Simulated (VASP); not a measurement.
# GaAs (R3m) in VASP: single point with HSE06

Aim: the single point of GaAs with HSE06.

All numbers are computed with VASP 6.6.1; they aren't measurements. Logs are shortened: lines on timing, memory, paths and dates and some standing lists are left out, and cuts for length are marked.

### Step 1. The crystal as given

The structure is trigonal, space group R3m (No. 160). The conventional cell has a = 4.015 Å, b = 4.015 Å, c = 9.900 Å, α = 90.00°, β = 90.00°, γ = 120.00°. Ga (site symmetry 3m) has 4 As at 2.46 to 2.47 Å as nearest neighbours. As (site symmetry 3m) is surrounded by 4 Ga at 2.46 to 2.47 Å.

The cell was built by a generator and isn't the measured one.

### Step 2. Single point, HSE06

POSCAR reads:

```
GaAs
1.0
    0.0125622221      2.8516244445      2.8516244445
    2.8516244445      0.0125622221      2.8516244445
    2.8516244445      2.8516244445      0.0125622221
Ga As
1 1
Direct
    0.0002953000      0.0002953000      0.0002953000
    0.2497050000      0.2497050000      0.2497050000
```

INCAR.step1 reads:

```
SYSTEM = GaAs
PREC = Accurate
ENCUT = 520
EDIFF = 1E-5
ISMEAR = 0
SIGMA = 0.02
LREAL = .FALSE.
LASPH = .TRUE.
NELM = 100
ALGO = Normal
ISIF = 2
LWAVE = .TRUE.
LCHARG = .FALSE.
NBANDS = 16
GGA = PE
```

INCAR.step2 reads:

```
SYSTEM = GaAs
PREC = Accurate
ENCUT = 520
EDIFF = 1E-6
ISMEAR = 0
SIGMA = 0.02
LREAL = .FALSE.
LASPH = .TRUE.
NELM = 100
ALGO = Normal
ISIF = 2
LWAVE = .FALSE.
LCHARG = .FALSE.
GGA = PE
LHFCALC = .TRUE.
HFSCREEN = 0.2
PRECFOCK = Fast
NBANDS = 16
ISTART = 1
```

KPOINTS reads:

```
regular mesh
0
G
  6 6 6
  0 0 0
```

Potentials or basis: VASP PAW PBE potentials, release 64 (Ga_d, As).

Run with:

```bash
$ cat potpaw_PBE.64/Ga_d/POTCAR potpaw_PBE.64/As/POTCAR > POTCAR
$ cp INCAR.step1 INCAR
$ mpirun -np 1 vasp_std > vasp.out
$ cp INCAR.step2 INCAR
$ mpirun -np 1 vasp_std > vasp.out
```

OUTCAR:

```text
SYSTEM = GaAs
   PREC = Accurate
   ENCUT = 520
   EDIFF = 1E-6
   ISMEAR = 0
   LREAL = .FALSE.
   LASPH = .TRUE.
   NELM = 100
   ISIF = 2
   GGA = PE
   LHFCALC = .TRUE.
   HFSCREEN = 0.2
   PRECFOCK = Fast
   ISTART = 1

 ion  position               nearest neighbor table
   1  0.000  0.000  0.000-   2 2.46   2 2.46   2 2.46   2 2.47
   2  0.250  0.250  0.250-   1 2.46   1 2.46   1 2.46   1 2.47

  LATTYP: Found a trigonal (rhomboedric) cell.
 ALAT       =     4.0328255299
 COS(alpha) =     0.5044003920

  Lattice vectors:

 A1 = (   0.0125622221,   2.8516244445,   2.8516244445)
 A2 = (   2.8516244445,   0.0125622221,   2.8516244445)
 A3 = (   2.8516244445,   2.8516244445,   0.0125622221)

Analysis of symmetry for initial positions (statically):
=====================================================================
 Subroutine PRICEL returns:
 Original cell was already a primitive cell.

 Routine SETGRP: Setting up the symmetry group for a
 trigonal (rhombohedral) supercell.

 Subroutine GETGRP returns: Found  6 space group operations
 (whereof  6 operations were pure point group operations)
 out of a pool of 12 trial point group operations.

The static configuration has the point symmetry C_3v.

Analysis of symmetry for dynamics (positions and initial velocities):
=====================================================================
 Subroutine PRICEL returns:
 Original cell was already a primitive cell.

 Routine SETGRP: Setting up the symmetry group for a
 trigonal (rhombohedral) supercell.

 Subroutine GETGRP returns: Found  6 space group operations
 (whereof  6 operations were pure point group operations)
 out of a pool of 12 trial point group operations.

The dynamic configuration has the point symmetry C_3v.

 Subroutine INISYM returns: Found  6 space group operations
 (whereof  6 operations are pure point group operations),
 and found     1 'primitive' translations

----------------------------------------------------------------------------------------

                                     Primitive cell

  volume of cell :      46.0710

  direct lattice vectors                    reciprocal lattice vectors
     0.012562222  2.851624445  2.851624445    -0.176501556  0.175727427  0.175727427
     2.851624445  0.012562222  2.851624445     0.175727427 -0.176501556  0.175727427
     2.851624445  2.851624445  0.012562222     0.175727427  0.175727427 -0.176501556

  length of vectors
     4.032825530  4.032825530  4.032825530     0.304816431  0.304816431  0.304816431

  position of ions in fractional coordinates (direct lattice)
     0.000295300  0.000295300  0.000295300
     0.249705000  0.249705000  0.249705000

  ion indices of the primitive-cell ions
   primitive index   ion index
                 1           1
                 2           2

----------------------------------------------------------------------------------------

 KPOINTS: regular mesh

Automatic generation of k-mesh.
 Grid dimensions read from file:
 generate k-points for:    6    6    6

 Generating k-lattice:

  Cartesian coordinates                     Fractional coordinates (reciprocal lattice)
    -0.029416926  0.029287904  0.029287904     0.166666667  0.000000000  0.000000000
     0.029287904 -0.029416926  0.029287904     0.000000000  0.166666667  0.000000000
     0.029287904  0.029287904 -0.029416926     0.000000000  0.000000000  0.166666667

  Length of vectors
     0.050802738  0.050802738  0.050802738

  Shift w.r.t. Gamma in fractional coordinates (k-lattice)
     0.000000000  0.000000000  0.000000000

 Subroutine IBZKPT returns following result:
 ===========================================

 Found     32 irreducible k-points:

 Following reciprocal coordinates:
            Coordinates               Weight
  0.000000  0.000000  0.000000      1.000000
  0.166667 -0.000000 -0.000000      6.000000
  0.333333  0.000000  0.000000      6.000000
  0.500000 -0.000000 -0.000000      3.000000
  0.166667  0.166667 -0.000000      6.000000
  0.333333  0.166667 -0.000000     12.000000
[... 16 lines left out ...]
  0.500000  0.500000  0.166667      6.000000
 -0.333333  0.500000  0.166667     12.000000
 [... further k-points ...]
   k-points           NKPTS =     32   k-points in BZ     NKDIM =    216   number of bands    NBANDS=     16
   number of dos      NEDOS =    301   number of ions     NIONS =      2
   total plane-waves  NPLWV =  27000
   dimension x,y,z NGX =    30 NGY =   30 NGZ =   30
   dimension x,y,z NGXF=    60 NGYF=   60 NGZF=   60
   ions per type =               1   1
   NGX,Y,Z   is equivalent  to a cutoff of  12.37, 12.37, 12.37 a.u.
   NGXF,Y,Z  is equivalent  to a cutoff of  24.73, 24.73, 24.73 a.u.
 SYSTEM =  GaAs
   PREC   = accura    normal or accurate (medium, high low for compatibility)
   ISTART =      1    job   : 0-new  1-cont  2-samecut
   ICHARG =      0    charge: 1-file 2-atom 10-const
   ISPIN  =      1    spin polarized calculation?
   LNONCOLLINEAR =      F non collinear calculations
   LSORBIT =      F    spin-orbit coupling
   LASPH  =      T    aspherical Exc in radial PAW
   ENCUT  =  520.0 eV  38.22 Ry    6.18 a.u.   7.50  7.50  7.50*2*pi/ulx,y,z
   NELM   =    100;   NELMIN=  2; NELMDL=  0     # of ELM steps
   EDIFF  = 0.1E-05   stopping-criterion for ELM
   LREAL  =      F    real-space projection
   EDIFFG = 0.1E-04   stopping-criterion for IOM
   NSW    =      0    number of steps for IOM
   IBRION =     -1    ionic relax: 0-MD 1-quasi-New 2-CG
   NFREE  =      0    steps in history (QN), initial steepest desc. (CG)
   ISIF   =      2    stress and relaxation
   ISYM   =      3    0-nonsym 1-usesym 2-fastsym
   POTIM  = 0.5000    time-step for ionic-motion
   TEBEG  =    0.0;   TEEND  =   0.0 temperature during run
   PSTRESS=    0.0 pullay stress
   NELECT =      18.0000    total number of electrons
   NUPDOWN=      -1.0000    fix difference up-down
   EMIN   =  10.00;   EMAX   =-10.00  energy-range for DOS
   EFERMI =   0.00;   METHOD = LEGACY
   ISMEAR =     0;   SIGMA  =   0.02  broadening in eV -4-tet -1-fermi 0-gaus
   EFERMI_NEDOS =   21; number of points for ismear=-14 and -15
   IALGO  =     38    algorithm
   IMIX   =      1    mixing-type and parameters
     AMIX     =   0.40;   BMIX     =  1.00
     AMIX_MAG =   1.60;   BMIX_MAG =  1.00
  volume/ion in A,a.u.               =      23.04       155.45
  Fermi-wavevector in a.u.,A,eV,Ry     =   1.196804  2.261632 19.488173  1.432340
  Thomas-Fermi vector in A             =   2.332735
   LORBIT       =      0    0 simple, 1 ext, 2 COOP (PROOUT), +10 PAW based schemes
   GGA     = PE    functional components
   LHFCALC =     T    Hartree Fock is set to
   PRECFOCK=fast      Normal, Fast or Accurate (Low or Medium for compatibility)
   ENCUT4O =  -1.0   cutoff for four orbital integrals eV
   NKREDX  =     1    reduce k-point grid by
   NKREDY  =     1    reduce k-point grid by
   NKREDZ  =     1    reduce k-point grid by
   AEXX    =    0.2500 exact exchange contribution
   HFSCREEN=    0.2000 screening length (either q_TF or 0.3 A-1)
   HFSCREENC=   0.2000 screening length for correlation (either q_TF or 0.3 A-1)
   ENCUTFOCK=  -1.0 apply spherical cutoff to Coloumb kernel
   IVDW    =     0    specifies the selected vdW correction
   LEPSILON=     F    determine dielectric tensor
   LRPA    =     F    only Hartree local field effects (RPA)
 non-spin polarized calculation
 Gauss-broadening in eV      SIGMA  =   0.02
  energy-cutoff  :      520.00
  volume of cell :       46.07
 maximum number of plane-waves:      1263
 NGX is ok and might be reduce to    30
  NGX = 16; NGY = 16; NGZ = 16

 number of electron      17.9999986 magnetization

 Free energy of the ion-electron system (eV)
  ---------------------------------------------------
  ext. energy  EPLUGINS =         0.00000000
  ---------------------------------------------------
  free energy    TOTEN  =        -9.87710535 eV

  energy without entropy =       -9.87710535  energy(sigma->0) =       -9.87710535

 E-fermi :   3.5043     XC(G=0):  -7.8854

 val. band max:        3.3383313951   @ k =   0.0000   0.0000   0.0000
 cond. band min:       4.5847280085   @ k =   0.0000   0.0000   0.0000
 fundamental gap:      1.2463966134
 Fermi energy:         3.5043154126

 k-point     1 :       0.0000    0.0000    0.0000
  band No.  band energies     occupation
      1     -14.0333      2.00000
      2     -14.0333      2.00000
      3     -14.0330      2.00000
      4     -13.9568      2.00000
      5     -13.9568      2.00000
      6     -10.5020      2.00000
[... 8 lines left out ...]
     15      14.3785      0.00000
     16      14.3785      0.00000

 k-point     2 :       0.1667   -0.0000   -0.0000
  band No.  band energies     occupation
      1     -14.0461      2.00000
      2     -14.0282      2.00000
      3     -14.0279      2.00000
      4     -13.9571      2.00000
      5     -13.9570      2.00000
      6     -10.1654      2.00000
[... 8 lines left out ...]
     15      13.2575      0.00000
     16      13.2767      0.00000

 k-point     3 :       0.3333    0.0000    0.0000
  band No.  band energies     occupation
      1     -14.0707      2.00000
      2     -14.0196      2.00000
      3     -14.0192      2.00000
      4     -13.9562      2.00000
      5     -13.9557      2.00000
      6      -9.2885      2.00000
[... 8 lines left out ...]
     15      13.8839      0.00000
     16      13.9841      0.00000

 k-point     4 :       0.5000   -0.0000   -0.0000
  band No.  band energies     occupation
      1     -14.0825      2.00000
      2     -14.0161      2.00000
      3     -14.0158      2.00000
      4     -13.9548      2.00000
      5     -13.9541      2.00000
      6      -8.6349      2.00000
[... 8 lines left out ...]
     15      16.2066      0.00000
     16      16.3538      0.00000
[... 324 lines left out ...]
 k-point    22 :      -0.1667    0.3333    0.1667
  band No.  band energies     occupation
      1     -14.0892      2.00000
      2     -14.0099      2.00000
      3     -14.0041      2.00000
      4     -13.9654      2.00000
      5     -13.9521      2.00000
      6      -8.5797      2.00000
[... 8 lines left out ...]
     15      15.5470      0.00000
     16      17.5718      0.00000

 k-point    23 :       0.5000    0.5000    0.1667
  band No.  band energies     occupation
      1     -14.1010      2.00000
      2     -13.9998      2.00000
      3     -13.9977      2.00000
      4     -13.9714      2.00000
      5     -13.9493      2.00000
      6      -8.1293      2.00000
[... 8 lines left out ...]
     15      16.6088      0.00000
     16      17.3019      0.00000

 k-point    24 :      -0.3333    0.5000    0.1667
  band No.  band energies     occupation
      1     -14.1017      2.00000
      2     -14.0031      2.00000
      3     -13.9940      2.00000
      4     -13.9697      2.00000
      5     -13.9511      2.00000
      6      -7.8083      2.00000
[... 8 lines left out ...]
     15      16.6515      0.00000
     16      17.7100      0.00000

 [... further k-points ...]
[... 5 lines left out ...]
  --------------------------------------------------------------------------------------
  -------------------------------------------------------------------------------------
  Total       -0.1270076     -0.1270076     -0.1270076     -0.0699482     -0.0699482     -0.0699482
  in kB       -4.4168488     -4.4168488     -4.4168488     -2.4325352     -2.4325352     -2.4325352
  external PRESSURE =      -4.4168488 kB  Pullay stress =       0.0000000 kB

 VOLUME and BASIS-vectors are now :
 -----------------------------------------------------------------------------
  energy-cutoff  :      520.00
  volume of cell :       46.07
      direct lattice vectors                 reciprocal lattice vectors
     0.012562222  2.851624445  2.851624445    -0.176501556  0.175727427  0.175727427
     2.851624445  0.012562222  2.851624445     0.175727427 -0.176501556  0.175727427
     2.851624445  2.851624445  0.012562222     0.175727427  0.175727427 -0.176501556

 POSITION                                       TOTAL-FORCE (eV/Angst)
 -----------------------------------------------------------------------------------
      0.00169      0.00169      0.00169        -0.002041     -0.002041     -0.002041
      1.42727      1.42727      1.42727         0.002041      0.002041      0.002041
 -----------------------------------------------------------------------------------
    total drift:                                0.000162      0.000161      0.000193

  FREE ENERGIE OF THE ION-ELECTRON SYSTEM (eV)
  ---------------------------------------------------
  free  energy   TOTEN  =        -9.8771053508 eV

  energy  without entropy=       -9.8771053508  energy(sigma->0) =       -9.87710535
```

Wall time 13 min (1 thread of Intel Xeon 6975P-C (Granite Rapids), shared host); peak memory 0.3 GiB.

Results:

```yaml
Free_energy: -9.8771 eV
Pressure: -0.4 GPa
Largest_force: 0.004 eV/Å
Band_gap_on_the_k_mesh: 1.25 eV, direct
```

Forces on the atoms (eV/Å):
```
Ga  -0.002 -0.002 -0.002
As   0.002  0.002  0.002
```

Levels at points of the mesh, in eV from the valence-band top:
```
           k point  band 6  band 7  band 8  band 9  band 10  band 11  band 12  band 13
(0.00, 0.00, 0.00)  -13.84   -0.05    0.00    0.00     1.25     4.49     4.56     4.56
(0.50, 0.00, 0.00)  -11.97   -7.11   -1.24   -1.22     1.68     5.43     5.46     8.62
(0.50, 0.50, 0.00)  -11.19   -7.31   -2.88   -2.82     2.10     2.34    11.34    11.36
(0.50, 0.50, 0.50)  -12.01   -7.13   -1.18   -1.18     1.77     5.48     5.48     8.66
```

Caveat: the PAW data sets were made with another functional, which shifts forces and pressure a little.
